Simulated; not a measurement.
## Formation energy of BaGe2 in the MoSi2-type structure

Level of theory: DFT, PBEsol, scalar-relativistic, no spin polarisation; plane waves to 420 eV with PAW datasets, 12×12×12 k-mesh, Gaussian smearing of 0.05 eV; PAW files: the program's generated set soft_2.

This is a trial structure; measured cells of the compound in the Crystallography Open Database are in space group I41/amd.

Symmetry: I4/mmm, No. 139, tetragonal system. Conventional cell: a = 3.601 Å, b = 3.601 Å, c = 11.530 Å, α = 90.00°, β = 90.00°, γ = 90.00°. Ba (site symmetry 4/mmm) has 10 Ge at 3.38 to 3.49 Å and 4 Ba at 3.60 Å as nearest neighbours. Ge (site symmetry 4mm) is surrounded by 4 Ge at 2.74 Å. (Neighbours are counted to 15 % beyond the shortest distance.)

The elements were computed in their standard states with the same datasets, cutoff and functional. Total energies depend on the potentials used, so only differences within one code and one set of settings carry meaning.

Energy of the relaxed cell (3 atoms, smearing extrapolated to zero): -14370.723 eV. Elements, in eV/atom: Ba -5862.609, Ge -4253.497.

Q: What is the formation energy?

A: [-14370.723 − (1 × -5862.609 + 2 × -4253.497)] / 3 = -0.37 eV/atom, or -36 kJ per mole of atoms.

The value is for 0 K, without zero-point energy. A negative value shows stability against the elements alone, not against other compounds or structures.

These numbers lack spin–orbit coupling.

The PBEsol single point behind this (3 atoms in its input) needed 37 s of wall time on 4 threads (processor not recorded). Command: `dft run input.yaml --threads 4 --pin off --max-ram 4096MiB --backend cpu --events-out ev --progress --plain --runs-dir out`. The program was a development build.
